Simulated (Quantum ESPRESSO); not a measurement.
# Ga2Se2 on 1T-SnSe2, AA stacking: a series in the field along the normal, part 2 of 4

Wanted: a table for Ga2Se2 on 1T-SnSe2, AA stacking against the field along the normal, and what can be fitted to it.

Quantum ESPRESSO 7.5; plane-wave DFT, PBE, GBRV ultrasoft pseudopotentials.

So far. Step 2 (Relaxing cell and ions of the reference):  The last row is no step: it is a fresh SCF in the final cell with a new plane-wave basis, +15 meV from the row before, a sign that the cell is biased by the basis (Pulay stress).

**3. Self-consistent run, 0 V/Å**

The self-consistent run of this member.

Level of this step: plane-wave DFT, PBE, GBRV ultrasoft pseudopotentials (Quantum ESPRESSO 7.5).

Contents of m0.scf.in:

```
&control
  prefix = 'm0.scf'
  outdir = './out'
  pseudo_dir = './pseudo'
  calculation = 'scf'
  tprnfor = .true.
  tefield = .true.
  dipfield = .true.
/
&system
  ibrav = 0
  nat = 7
  ntyp = 3
  ecutwfc = 40
  ecutrho = 200
  occupations = 'smearing'
  smearing = 'fd'
  degauss = 0.002
  edir = 3
  emaxpos = 0.97
  eopreg = 0.04
  eamp = 0.0
  nbnd = 44
/
&electrons
  conv_thr = 1e-09
  mixing_beta = 0.4
  electron_maxstep = 120
  mixing_mode = 'plain'
/
ATOMIC_SPECIES
  Se  78.9710  se_pbe_v1.uspp.F.UPF
  Sn  118.7100  sn_pbe_v1.4.uspp.F.UPF
  Ga  69.7230  ga_pbe_v1.4.uspp.F.UPF
CELL_PARAMETERS angstrom
  3.78377693200000 0.00000000000000 0.00000000000000
  -1.89188846600000 3.27684694600000 0.00000000000000
  0.00000000000000 0.00000000000000 26.87959401900000
ATOMIC_POSITIONS crystal
  Se  0.666666666700 0.333333333300 0.268969608400
  Sn  0.000000000000 0.000000000000 0.329042627900
  Se  0.333333333300 0.666666666700 0.389165134100
  Se  0.333333333300 0.666666666700 0.529306431500
  Ga  0.000000000000 0.000000000000 0.573069052200
  Ga  0.000000000000 0.000000000000 0.664111975100
  Se  0.333333333300 0.666666666700 0.707916458900
K_POINTS automatic
  6 6 1 0 0 0
```

On the command line:

```console
$ OMP_NUM_THREADS=1 mpirun -n 4 pw.x -nk 2 -in m0.scf.in > m0.scf.out
```

The program printed:

```text
[banner, memory and clock lines left out]
Program PWSCF v.7.5 starts
[citation notice left out]

[...]
bravais-lattice index     =            0
     lattice parameter (alat)  =       7.1503  a.u.
     unit-cell volume          =    2249.0597 (a.u.)^3
     number of atoms/cell      =            7
     number of atomic types    =            3
     number of electrons       =        76.00
     number of Kohn-Sham states=           44
     kinetic-energy cutoff     =      40.0000  Ry
     charge density cutoff     =     200.0000  Ry
     scf convergence threshold =      1.0E-09
     mixing beta               =       0.4000
     number of iterations used =            8  plain     mixing
     Exchange-correlation=  SLA  PW   PBX  PBC
                           (   1   4   3   4   0   0   0)

[...]
PseudoPot. # 1 for Se read from file:
     ./pseudo/se_pbe_v1.uspp.F.UPF
     Pseudo is Ultrasoft + core correction, Zval =  6.0
     Generated by new atomic code, or converted to UPF format
     Using radial grid of  877 points,  6 beta functions with:
                l(1) =   0
                l(2) =   0
                l(3) =   1
                l(4) =   1
                l(5) =   2
                l(6) =   2
     Q(r) pseudized with  8 coefficients,  rinner =    1.300   1.300   1.300
                                                       1.300   1.300

     PseudoPot. # 2 for Sn read from file:
     ./pseudo/sn_pbe_v1.4.uspp.F.UPF
     Pseudo is Ultrasoft + core correction, Zval = 14.0
     Generated by new atomic code, or converted to UPF format
     Using radial grid of  891 points,  6 beta functions with:
                l(1) =   0
                l(2) =   0
                l(3) =   1
                l(4) =   1
                l(5) =   2
                l(6) =   2
     Q(r) pseudized with  8 coefficients,  rinner =    1.350   1.350   1.350
                                                       1.350   1.350

     PseudoPot. # 3 for Ga read from file:
     ./pseudo/ga_pbe_v1.4.uspp.F.UPF
     Pseudo is Ultrasoft + core correction, Zval = 19.0
     Generated by new atomic code, or converted to UPF format
     Using radial grid of  871 points,  6 beta functions with:
                l(1) =   0
                l(2) =   0
                l(3) =   1
                l(4) =   1
                l(5) =   2
                l(6) =   2
     Q(r) pseudized with  8 coefficients,  rinner =    1.250   1.250   1.250
                                                       1.250   1.250

     atomic species   valence    mass     pseudopotential
     Se                6.00    78.97100     Se( 1.00)
     Sn               14.00   118.71000     Sn( 1.00)
     Ga               19.00    69.72300     Ga( 1.00)

     No symmetry found

[...]
number of k points=    20  Fermi-Dirac smearing, width (Ry)=  0.0020
[...]
Dense  grid:   107239 G-vectors     FFT dimensions: (  36,  36, 240)

     Smooth grid:    76771 G-vectors     FFT dimensions: (  30,  30, 216)

     Initial potential from superposition of free atoms

     starting charge      72.9997, renormalised to      76.0000

     negative rho (up, down):  1.703E-03 0.000E+00

     Adding external electric field

     Computed dipole along edir(3) :
        Dipole                0.4007 Ry au,          1.0184 Debye
        Dipole field          0.0022 Ry au,

        Potential amp.       -0.2183 Ry
        Total length         48.7633 bohr

     Starting wfcs are   49 randomized atomic wfcs

     per-process dynamical memory:    78.5 Mb

     Self-consistent Calculation

     iteration #  1     ecut=    40.00 Ry     beta= 0.40
     Davidson diagonalization with overlap
     ethr =  1.00E-02,  avg # of iterations =  3.0

     negative rho (up, down):  8.863E-04 0.000E+00

     Adding external electric field

     Computed dipole along edir(3) :
        Dipole               -0.6144 Ry au,         -1.5617 Debye
        Dipole field         -0.0034 Ry au,

        Potential amp.        0.3348 Ry
        Total length         48.7633 bohr

     total energy              =   -1161.76182212 Ry
     estimated scf accuracy    <       8.62683760 Ry

     iteration #  2     ecut=    40.00 Ry     beta= 0.40
[...]
negative rho (up, down):  6.326E-04 0.000E+00

[...]
Dipole                3.6549 Ry au,          9.2899 Debye
[...]
total energy              =   -1163.06479374 Ry
     estimated scf accuracy    <       4.47047815 Ry

     iteration #  3     ecut=    40.00 Ry     beta= 0.40
[...]
negative rho (up, down):  1.790E-04 0.000E+00

[...]
Dipole               -0.3557 Ry au,         -0.9041 Debye
[...]
total energy              =   -1151.13954452 Ry
     estimated scf accuracy    <    1103.97034016 Ry

     iteration #  4     ecut=    40.00 Ry     beta= 0.40
[...]
negative rho (up, down):  1.553E-04 0.000E+00

[...]
Dipole               -0.5884 Ry au,         -1.4955 Debye
[...]
total energy              =   -1164.46115911 Ry
     estimated scf accuracy    <       0.58154593 Ry

     iteration #  5     ecut=    40.00 Ry     beta= 0.40
[...]
negative rho (up, down):  1.477E-04 0.000E+00

[...]
Dipole               -0.4351 Ry au,         -1.1059 Debye
[...]
total energy              =   -1164.54177395 Ry
     estimated scf accuracy    <       0.47269130 Ry

     iteration #  6     ecut=    40.00 Ry     beta= 0.40
[...]
negative rho (up, down):  1.567E-04 0.000E+00

[...]
Dipole               -0.3264 Ry au,         -0.8295 Debye
[...]
total energy              =   -1164.57071925 Ry
     estimated scf accuracy    <       0.04853523 Ry

[...]
iteration # 19     ecut=    40.00 Ry     beta= 0.40
[...]
negative rho (up, down):  4.409E-04 0.000E+00

[...]
Dipole                0.0105 Ry au,          0.0266 Debye
[...]
total energy              =   -1164.57142752 Ry
     estimated scf accuracy    <       0.00000007 Ry

     iteration # 20     ecut=    40.00 Ry     beta= 0.40
[...]
negative rho (up, down):  4.402E-04 0.000E+00

[...]
Dipole                0.0104 Ry au,          0.0265 Debye
[...]
total energy              =   -1164.57142753 Ry
     estimated scf accuracy    <          5.9E-09 Ry

     iteration # 21     ecut=    40.00 Ry     beta= 0.40
[...]
negative rho (up, down):  4.387E-04 0.000E+00

[...]
Dipole                0.0104 Ry au,          0.0265 Debye
[...]
total energy              =   -1164.57142754 Ry
     estimated scf accuracy    <          1.2E-09 Ry

     iteration # 22     ecut=    40.00 Ry     beta= 0.40
[...]
negative rho (up, down):  4.388E-04 0.000E+00

[...]
Dipole                0.0104 Ry au,          0.0264 Debye
[...]
End of self-consistent calculation

          k = 0.0000 0.0000 0.0000 (  9565 PWs)   bands (ev):

   -93.2320 -93.2320 -93.2281 -93.2281 -93.1959 -93.1807 -20.7000 -20.7000
   -20.6581 -20.6467 -20.6467 -13.8136 -13.6831 -13.6831 -13.6195 -13.6195
   -13.6151 -13.6151 -13.4748 -13.4739 -13.4739 -13.1357 -12.7601 -12.5428
   -11.8162  -5.5724  -5.2860  -2.8631  -0.8779  -0.0733  -0.0733   0.0499
     0.0499   0.1041   0.1041   0.4578   0.4832   0.4832   2.1452   2.6293
     3.4420   3.7414   5.2029   5.2030

          k = 0.0000 0.1925 0.0000 (  9607 PWs)   bands (ev):

   -93.2321 -93.2321 -93.2283 -93.2282 -93.1959 -93.1807 -20.7101 -20.6886
   -20.6558 -20.6492 -20.6466 -13.8164 -13.7409 -13.6856 -13.6816 -13.6243
   -13.6112 -13.6049 -13.5074 -13.4756 -13.4136 -12.8653 -12.4617 -12.2714
   -11.6259  -5.4767  -5.3252  -3.0198  -1.7293  -1.5822  -1.3160  -0.8261
    -0.5779  -0.5468  -0.4750  -0.3034   0.5202   0.5547   2.8190   3.5601
     3.8461   4.4839   5.2118   5.5541

[...]
the Fermi energy is     0.9102 ev

!    total energy              =   -1164.57142754 Ry
     estimated scf accuracy    <          3.2E-10 Ry
     smearing contrib. (-TS)   =      -0.00000005 Ry
     internal energy E=F+TS    =   -1164.57142748 Ry

     The total energy is F=E-TS. E is the sum of the following terms:
     one-electron contribution =   -4477.39295810 Ry
     hartree contribution      =    2253.77555407 Ry
     xc contribution           =    -258.94440937 Ry
     ewald contribution        =    1317.99038532 Ry
     electric field correction =       0.00000060 Ry

     convergence has been achieved in  22 iterations

     negative rho (up, down):  4.388E-04 0.000E+00

     Forces acting on atoms (cartesian axes, Ry/au):

     atom    1 type  1   force =     0.00000030    0.00000055   -0.00306235
     atom    2 type  2   force =     0.00000024   -0.00000168   -0.00125466
     atom    3 type  1   force =     0.00000036    0.00000062    0.00026152
     atom    4 type  1   force =     0.00000032    0.00000058   -0.00046908
     atom    5 type  3   force =    -0.00000018   -0.00000025   -0.00083519
     atom    6 type  3   force =    -0.00000134   -0.00000041    0.00205136
     atom    7 type  1   force =     0.00000030    0.00000060    0.00330840

     Total force =     0.005205     Total SCF correction =     0.000078

[...]
```

Run time: 2.2 min. Hardware: 4 MPI ranks of Arm Neoverse V1, shared host; peak memory 0.74 GiB; 8.7 min of CPU time.

Numbers from this step:

| Property | Result |
| --- | --- |
| free energy | -15844.8015 eV |
| Fermi energy | 0.9102 eV |
| dipole along the normal | 0.005496 e·Å |
| valence top, on the run's zero | 0.5547 eV |
| conduction bottom, on the run's zero | 1.239 eV |
| gap by band count | 0.6847 eV |

**4. Potential by pp.x, 0 V/Å**

plot_num = 11 writes the bare and Hartree potential, from which vacuum levels or, in a crystal, the mean potential are read.

Contents of m0.pot.in:

```
&inputpp
  prefix = 'm0.scf'
  outdir = './out'
  filplot = 'm0.pot.dat'
  plot_num = 11
/
```

On the command line:

```console
$ OMP_NUM_THREADS=1 mpirun -n 4 pp.x -in m0.pot.in > m0.pot.out
```

The program printed:

```text
[banner, memory and clock lines left out]
Program POST-PROC v.7.5 starts

          URL

     ./out/m0.scf.save/

     IMPORTANT: XC functional enforced from input :
     Exchange-correlation= PBE
                           (   1   4   3   4   0   0   0)
     Any further DFT definition will be discarded
     Please, verify this is what you really want

     negative rho (up, down):  4.388E-04 0.000E+00

     Adding external electric field

     Computed dipole along edir(3) :
        Dipole                0.0104 Ry au,          0.0264 Debye
        Dipole field          0.0001 Ry au,

        Potential amp.       -0.0057 Ry
        Total length         48.7633 bohr

     Calling punch_plot, plot_num =  11

     Adding external electric field

     Computed dipole along edir(3) :
        Dipole                0.0104 Ry au,          0.0264 Debye
        Dipole field          0.0001 Ry au,

        Potential amp.       -0.0057 Ry
        Total length         48.7633 bohr

     Writing data to file  m0.pot.dat
     Message from routine chdens:
     namelist plot not found or invalid, exiting
```

It took 1.4 s on 4 MPI ranks; peak memory 0.12 GiB.

Numbers from this step:

```
slope of the potential above                                          : 5.98e-5 eV/Å
upper vacuum line continued to the top atoms, over the valence top    : 5.761 eV
slope of the potential below                                          : -4.18e-5 eV/Å
lower vacuum line continued to the bottom atoms, over the valence top : 5.842 eV
vacuum level at the upper face over the valence top of the mesh       : 5.762 eV
vacuum level at the lower face over the valence top of the mesh       : 5.842 eV
```

The potential energy, planar mean oscillates, so the rows of the table below give means over windows of 1 Å about each position, cut where the curve ends. Its maxima inside the range that stand out by 2 % of the span (Å: eV): 8.0: -3.88, 9.7: -3.88, 12.3: 5.43, 16.6: 2.81. Its minima: 7.3: -11.0, 8.8: -11.6, 10.4: -11.0, 14.3: -11.8, 18.9: -11.8.

Electrostatic potential energy of an electron, with the sawtooth; zero at the highest filled level of the SCF mesh. Table of potential energy, planar mean by z; means over each step:

| z (Å) | potential energy, planar mean (eV) |
| --- | --- |
| 0 | 5.84 |
| 1 | 5.84 |
| 2 | 5.84 |
| 3 | 5.84 |
| 4 | 5.84 |
| 5 | 5.76 |
| 6 | 4.30 |
| 7 | -6.99 |
| 8 | -6.10 |
| 9 | -9.65 |
| 10 | -7.07 |
| 11 | -2.96 |
| 12 | 5.06 |
| 13 | 4.08 |
| 14 | -7.62 |
| 15 | -7.91 |
| 16 | -1.72 |
| 17 | 0.490 |
| 18 | -7.03 |
| 19 | -9.59 |
| 20 | 2.37 |
| 21 | 5.58 |
| 22 | 5.75 |
| 23 | 5.76 |
| 24 | 5.76 |
| 25 | 5.76 |
| 26 | 5.77 |

(Continued in part 3 of 4.)

[Logs are printed without paths, hosts, clocks, repeated set-up lines and the standing remarks that a program may print on its own settings, such as how far it seeks lower states.]

[Hosts, paths, dates, database ids (printed as entryN), source tags and the programs' standing remarks are cut or masked in the printed files.]

[Maps of the electrostatic potential energy from the unnamed code leave out the sawtooth potential of an applied field or a dipole correction, so their vacuum need not be flat; planar profiles and work functions include it.]
